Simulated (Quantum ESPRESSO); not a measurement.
A run of Quantum ESPRESSO 7.5:

File pw.in:

```
&CONTROL
  calculation = 'scf'
  prefix = 'pwscf'
  outdir = './tmp'
  pseudo_dir = './pseudo'
  tprnfor = .true.
  disk_io = 'nowf'
/
&SYSTEM
  ibrav = 0
  A = 2.78306079
  nat = 2
  ntyp = 2
  ecutwfc = 88
  nbnd = 20
  input_dft = 'hse'
  occupations = 'smearing'
  smearing = 'fd'
  degauss = 0.00367493
  nspin = 2
  starting_magnetization(1) = 0.0556
  starting_magnetization(2) = 0
  nqx1 = 4
  nqx2 = 4
  nqx3 = 3
  ecutfock = 176
/
&ELECTRONS
  conv_thr = 1d-07
  electron_maxstep = 120
  mixing_beta = 0.3
  adaptive_thr = .true.
/
ATOMIC_SPECIES
Ni    58.6934 Ni_ONCV_PBE-1.2.upf
O     15.9990 O_ONCV_PBE-1.2.upf
CELL_PARAMETERS alat
   1.0000000000    0.0000000000    0.0000000000
  -0.4999999982    0.8660254022    0.0000000000
   0.0000000000    0.0000000000    0.9759504535
ATOMIC_POSITIONS alat
Ni     0.0000000000    0.0000000000    0.0000000000
O      0.5000000006    0.2886751341    0.4879752267
K_POINTS automatic
4 4 3 0 0 0
```

Potentials or basis: SG15 PBE 1.2.

The run is started by

```console
$ OMP_NUM_THREADS=1 mpirun -n 2 pw.x -nk 2 -in pw.in > pw.out
```

Hardware: 2 MPI ranks on Arm Neoverse V1 (shared host).

How long does it take, and how much memory?

Run time: 9.8 min on 2 MPI ranks on Arm Neoverse V1, on a shared host, peak memory 0.94 GiB a rank. Counts: scf iterations 27, k pools 2, bands 20, k points 8, g dense 13699.
